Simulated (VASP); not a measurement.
AgBr, 2 atoms in the cell. The structure is cubic, space group F-43m (No. 216). Conventional cell: a = 6.244 Å, b = 6.244 Å, c = 6.244 Å, α = 90.00°, β = 90.00°, γ = 90.00°. Ag (site symmetry -43m) is surrounded by 4 Br at 2.70 Å. Around Br (site symmetry -43m) lie 4 Ag at 2.70 Å. The cell was built by a generator and needn't be a form met in nature.

```yaml
Program: VASP 6.6.1
Task: single point
Functional: HSE06
Potentials_or_basis: VASP PAW PBE potentials, release 64 (Ag, Br)
Cutoff: 520 eV
k_mesh: 4 × 4 × 4
Occupations: methfessel-paxton, width 0.05 eV
Spin: no spin polarisation
Dipole_correction: no
Exchange_at_q_=_0: truncated
Grid_for_exact_exchange_PRECFOCK: Normal
Screening_parameter: 0.2079 1/A
Further_INCAR_settings: ALGO = Normal; EDIFF = 1e-06; NBANDS = 16
```

Potentials or basis: VASP PAW PBE potentials, release 64 (Ag, Br).

Run with:

```console
$ cat potpaw_PBE.64/Ag/POTCAR potpaw_PBE.64/Br/POTCAR > POTCAR
$ cp INCAR.step1 INCAR
$ mpirun -np 1 vasp_std > vasp.out
$ cp INCAR.step2 INCAR
$ mpirun -np 1 vasp_std > vasp.out
```

Hardware: 1 thread of Intel(R) Xeon(R) Platinum 8559C (Emerald Rapids) (shared host).

Problem. Estimate the wall time of this run.

Solution. Run time: 7 min on 1 thread of Intel(R) Xeon(R) Platinum 8559C (Emerald Rapids), on a shared host, peak memory 0.32 GiB. Counts: scf iterations 7, k points 8.
